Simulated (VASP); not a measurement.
## VS2 in VASP: the effect of starting spin order

VS2:

```xyz
6
Lattice="-1.7321 3.0000 5.5884 3.4642 0.0000 5.5884 1.7321 3.0000 0.0000" Properties=species:S:1:pos:R:3 pbc="T T T"
V     0.0000    0.0000    0.0000
V     1.7321    3.0000    5.5884
S     3.4642    2.0000    6.9967
S     1.7321    5.0001    6.9967
S     1.7321    1.0000    4.1801
S     0.0000    4.0001    4.1801
```

The cell was built by a generator and isn't the measured one.

Alike in all runs:

* Program: VASP 6.6.1
* Task: single point
* Functional: PBE
* Potentials or basis: VASP PAW PBE potentials, release 64 (V_sv, S)
* Cutoff: 520 eV
* k mesh: 6 × 6 × 6
* Occupations: fermi-dirac, width 0.05 eV
* Hubbard terms: V d U = 3 eV

```csv
starting spin order,energy over the lowest run (meV/atom),pressure (GPa),largest force (eV/Å),final net moment (μB),final largest site moment (μB)
non-magnetic,?,?,?,?,?
ferromagnetic,0.0,-4.4,0.59,2.02,1.30
antiferromagnetic,15.9,-3.9,0.58,0.00,1.15
random collinear,0.0,-4.3,0.59,-2.02,1.30
```

Question: What does the run with starting spin order non-magnetic give?

Answer: Energy over the lowest run 166.2 meV/atom; pressure -8.0 GPa; largest force 0.62 eV/Å; final net moment 0.00 μB; final largest site moment 0.00 μB.

Caveats: U without spin polarisation on a metal has little footing (some runs).

Timing: 4 timed runs behind this (PBE+U single point; inputs of 6 atoms) took 6.9 to 31 min of wall time each, on one MPI rank of Intel Xeon Platinum 8259CL (Skylake/Cascade Lake). Launch command: `mpirun -np 1 vasp_std > vasp.out`. The hosts were shared with other jobs.
